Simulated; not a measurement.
**An added Sb started as a split pair with a Ga atom in zincblende GaSb, 65 atoms, charge −1**

All numbers come from an electronic-structure code (PAW, plane waves, no spin–orbit coupling) at the single k point (¼, ¼, ¼) without its symmetry partners. The atoms were relaxed with PBEsol in a fixed cell; other functionals are single points on those atoms unless said otherwise. The valence top and gap of the host come from its small cell on a dense mesh, with the band extrema sought between the mesh points, lined up by the mean potential, PBEsol gap 0.00 eV, r²SCAN gap 0.48 eV. The charge correction uses an assumed dielectric constant of 15.7.

Cell: a = 12.227 Å, b = 12.227 Å, c = 12.227 Å, α = 90.00°, β = 90.00°, γ = 90.00°.

Nearest atoms after relaxation, from the placed atom (for vacancies from the middle of the vacant sites): Sb at 2.83 Å, Sb at 2.88 Å, Sb at 2.89 Å, Ga at 2.97 Å, Ga at 3.24 Å, Ga at 3.24 Å, Ga at 3.25 Å, Sb at 3.57 Å.

Chemical potentials μ are those of reference phases of the elements at zero temperature by the same functional (the usual solids, diamond for C, grey Sn, and the molecules H2, N2, O2, F2, Cl2, Br2 and S8).

```tsv
functional	E(defect) − E(host) − Σ nμ + q·E_VBM (eV)	monopole (eV)	alignment (eV)	formation energy at E_F = VBM (eV)	moment (μB)	wall time, shared host
PBEsol	3.41	0.11	-0.21	3.31	0 (no spin)	13 s on NVIDIA GB200 (relaxation)
r²SCAN	4.83	0.11	-0.20	4.74	0 (no spin)	5.5 s on NVIDIA GB200
```

(1) How does the monopole term follow by hand for this cubic cell?

r²SCAN one-electron levels near the gap (the ten most localised at most), from the host's valence top, not corrected for the charge's images:

```tsv
level (eV)	spin	filling	atoms sharing it	element of the atom with most weight
-0.27	both	2.00	34.8	spread
0.62	both	2.00	31.2	spread
```

The charge may sit partly in a band of the host, at the cell's one k point and not at the band edge; then the formation energy is too high and the charge correction doesn't apply as it stands.

The runs had no spin polarisation though PBEsol leaves holes or close levels at the Fermi level; a state of higher spin may be lower.

All elements are taken at their own reference at once; growth conditions shift these energies, within the limits that competing phases set.

One k point and a cell of this size can leave errors of several tenths of an eV in such numbers.

Results:

(1) q²·α·e²/(4πε₀)/(2εL) with the Madelung constant α = 2.837 and e²/4πε₀ = 14.40 eV·Å: 1 × 2.837 × 14.40 / (2 × 15.7 × 12.227) = 0.11 eV.
